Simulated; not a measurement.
Method: DFT PBE, scalar-relativistic, plane waves, PAW. Cutoff 420 eV, Γ-centred meshes of about 0.25 Å⁻¹ or finer for metals and 0.3 Å⁻¹ for insulators (2π included), Gaussian smearing. No spin polarisation.

These are static total energies at zero pressure.

Compare these two cells of Zr₇B, each relaxed at this level.

1.

```xyz
8
Lattice="3.3305 0.0000 0.0000 -1.6653 2.8843 0.0000 0.0000 0.0000 18.0828" Properties=species:S:1:pos:R:3 pbc="T T T"
Zr    0.0000    1.9229   16.6799
Zr    0.0000    1.9229    1.4029
Zr    0.0000    0.0000    4.0216
Zr    0.0000    1.9229    6.4968
Zr    0.0000    1.9229   11.5860
Zr    0.0000    0.0000    9.0414
Zr    0.0000    0.0000   14.0612
B     0.0000    0.0000    0.0000
```

2.

```xyz
8
Lattice="3.3060 0.0000 0.0000 -1.6530 2.8631 0.0000 0.0000 0.0000 18.3263" Properties=species:S:1:pos:R:3 pbc="T T T"
Zr    1.6530    0.9544   16.9666
Zr    0.0000    1.9087    1.3597
Zr    1.6530    0.9544    4.1032
Zr    0.0000    1.9087    6.6046
Zr    0.0000    1.9087   14.2232
Zr    1.6530    0.9544   11.7217
Zr    0.0000    0.0000    9.1632
B     0.0000    0.0000    0.0000
```

Problem. Which is lower in energy, and by how much?

Solution. Cell 2 is lower, by 103 meV/atom. Cell 1 has space group P-6m2 (No. 187), 21.7 Å³/atom and no gap on its mesh; cell 2 has space group P-3m1 (No. 164), 21.7 Å³/atom and no gap. In cell 1, Zr on a site of symmetry 3m is surrounded by 3 B at 2.38 Å, 1 Zr at 2.81 Å and 9 Zr at 3.25–3.33 Å; around Zr on a second site of symmetry 3m lie 12 Zr at 3.13–3.33 Å; B has 6 Zr at 2.38 Å; 2 more sites not described. In cell 2, Zr on a site of symmetry 3m is surrounded by 3 B at 2.34 Å and 12 Zr at 3.31–3.34 Å; Zr on a second site of symmetry 3m is surrounded by 12 Zr at 3.15–3.34 Å; B is surrounded by 6 Zr at 2.34 Å; 2 more sites not described. Both come from trial cells of a structure search.

Trial moments fell under 0.15 μB along the way in P-6m2 and P-3m1; another start might hold them. With atoms moved at random, cell 2 came back. Cell 1 had no clear such test and can be a saddle point.

Wall-clock times, where recorded: PBE single point (2 runs, 8 atoms), 21 to 26 s each on one thread; PBE cell relaxation (2 runs, 8 atoms), 95 s to 2.9 min each on one thread; PBE phonon run, 32 min on 3 threads. They ran on Intel Xeon at 2.7 GHz. Launch command of the longest: `dft run input.yaml --threads 3 --pin off --max-ram 7680MiB --backend cpu --events-out ev --progress --plain --runs-dir out`. Each time covers all that its run computed. The hosts were shared with other jobs. The program was a development build.
